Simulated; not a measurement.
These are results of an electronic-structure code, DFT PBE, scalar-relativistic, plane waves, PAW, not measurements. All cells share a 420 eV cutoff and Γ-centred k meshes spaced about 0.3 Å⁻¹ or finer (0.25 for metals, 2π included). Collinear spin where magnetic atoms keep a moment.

All energies are static (0 K, no zero-point motion).

Two forms of Y2CrAs4 were relaxed alike.

A. (ferromagnetic moments up to 3.1 μB)

Space group P4/mmm (No. 123). a = 5.225 Å, b = 5.225 Å, c = 5.818 Å, α = 90.00°, β = 90.00°, γ = 90.00°
| atom | site | symmetry | x | y | z |
| --- | --- | --- | --- | --- | --- |
| Y | 1a | 4/mmm | 0.0000 | 0.0000 | 0.0000 |
| Y | 1d | 4/mmm | 0.5000 | 0.5000 | 0.5000 |
| Cr | 1c | 4/mmm | 0.5000 | 0.5000 | 0.0000 |
| As | 4i | 2mm. | 0.0000 | 0.5000 | 0.2208 |

B. (ferromagnetic moments up to 2.5 μB)

Space group Cmmm (No. 65). a = 7.924 Å, b = 11.320 Å, c = 4.189 Å, α = 90.00°, β = 90.00°, γ = 90.00°
| atom | site | symmetry | x | y | z |
| --- | --- | --- | --- | --- | --- |
| Y | 4f | ..2/m | 0.2500 | 0.7500 | 0.5000 |
| Cr | 2a | mmm | 0.0000 | 0.0000 | 0.0000 |
| As | 4h | 2mm | 0.8333 | 0.0000 | 0.5000 |
| As | 4i | m2m | 0.5000 | 0.7423 | 0.0000 |

Question: Which would you expect to be lower, and how large is the difference?

Answer: B is lower, by 105 meV/atom. A has space group P4/mmm (No. 123), 22.7 Å³/atom and no gap on its mesh; B has space group Cmmm (No. 65), 26.8 Å³/atom and no gap. Counting As atoms around Cr and Y (those within 1.25 times the shortest such distance or 1.15 times the sum of covalent radii; a plus sign parts nearer from farther groups), A has Y 8, Cr 8 and B has Y 6, Cr 4+2. A holds As–As pairs (shortest 2.57 Å); in B the shortest As–As distance is 2.64 Å, near bonding range too. The lower one is the more open, so pressure narrows the difference. In A, Y on its first site is surrounded by 8 As at 2.91 Å and 4 Cr at 3.69 Å; Cr is surrounded by 2 Y at 2.91 Å, 8 As at 2.91 Å and 4 Y at 3.69 Å; As is surrounded by 1 As at 2.57 Å, 2 Cr at 2.91 Å, 4 Y at 2.91–3.08 Å and 1 As at 3.25 Å; 1 more site not described. In B, Y is surrounded by 6 As at 2.88–2.91 Å; around Cr lie 4 As at 2.48 Å and 2 As at 2.74 Å; As on a site of symmetry 2mm has 2 Cr at 2.48 Å, 1 As at 2.64 Å and 2 Y at 2.91 Å; 1 more site not described. Both come from trial cells of a structure search.

The magnetic state reached may not be the lowest. Cells relaxed within their symmetry can be saddle points. Some structure types and database cells were kept out of the candidates from the start, so a known form may be missing.

Time and hardware: of two of the runs behind this (PBE cell relaxation; inputs of 7 atoms), the shorter needed 5.7 min of wall time and the longer 7.6 min, on one thread of Intel Xeon Platinum 8488C (Sapphire Rapids). Launch command: `dft run input.yaml --threads 1 --pin off --max-ram 2560MiB --backend cpu --events-out ev --progress --plain --runs-dir out`. The hosts were shared, so the times are rough. The program was a development build.
